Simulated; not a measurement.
MgTlSn: reading a single point

```
CELL_PARAMETERS angstrom
3.49241 6.54297 -0.22793
-3.99529 6.83331 -0.12172
-0.06508 -0.12369 4.70786
ATOMIC_POSITIONS crystal
Tl 0.36200 0.30846 0.52106
Tl 0.65359 0.67431 0.49222
Sn 0.56355 0.45969 0.96332
Sn 0.41899 0.97594 0.01431
Sn 0.98149 0.57084 0.03094
Tl 0.00747 0.98878 0.00433
Mg 0.19189 0.77681 0.47624
Mg 0.76113 0.98129 0.49475
Mg 0.00288 0.23377 0.50142
```

Single point with PBEsol, no spin polarisation. Cutoff 420 eV, PAW datasets, 3×3×4 (shifted by 0, 0, 0.5 steps) k mesh, gaussian filling (width 0.0445 eV).

(1) Where is the largest force?

(2) What do density and ELF say about some of the short contacts?

(3) Is the cell too large or too small?

(4) What is the formation energy?

(5) Is there a gap?

Origin: a known structure type with other elements, at an estimated volume, so it need not be a known compound. Caveats: the k mesh is coarse if the cell is a metal; atoms or cell far from equilibrium.

Answers

(1) The largest is on Mg7: 1.71 eV/Å, components (1.60, 0.12, 0.57). It makes 142° with the line to a nearest neighbour, Tl6 at 2.66 Å, pointing away from it.

(2) Tl–Mg at 2.66 Å: least valence density 0.20 e/Å³ and ELF 0.13 there. Mg–Mg at 2.73 Å: least valence density 0.14 e/Å³ and ELF 0.51 there. Sn–Tl at 3.00 Å: least valence density 0.25 e/Å³ and ELF 0.35 there. Both are smooth PAW fields, read partly inside the augmentation spheres.

(3) The pressure is 0.3 GPa (compression positive), so with the atoms held at these fractions the cell is close to zero pressure; the forces are large, so a full relaxation may end otherwise. The principal stresses -1.3, -0.4, 2.5 GPa differ, so its shape would change too.

(4) 0.11 eV an atom against the elements' usual phases (free molecules for gases, crystals otherwise, with no correction for O₂ or N₂), so at this geometry it isn't bound against them. Relaxing would lower it.

(5) It is a metal, with about 4.2 states/eV a cell as the mean within 0.25 eV of the Fermi level, mostly Sn p (37 %) and Tl p (35 %).

Timing: the run behind this (9 atoms in its input) needed 26 s on one thread (processor not recorded). The program was a development build.
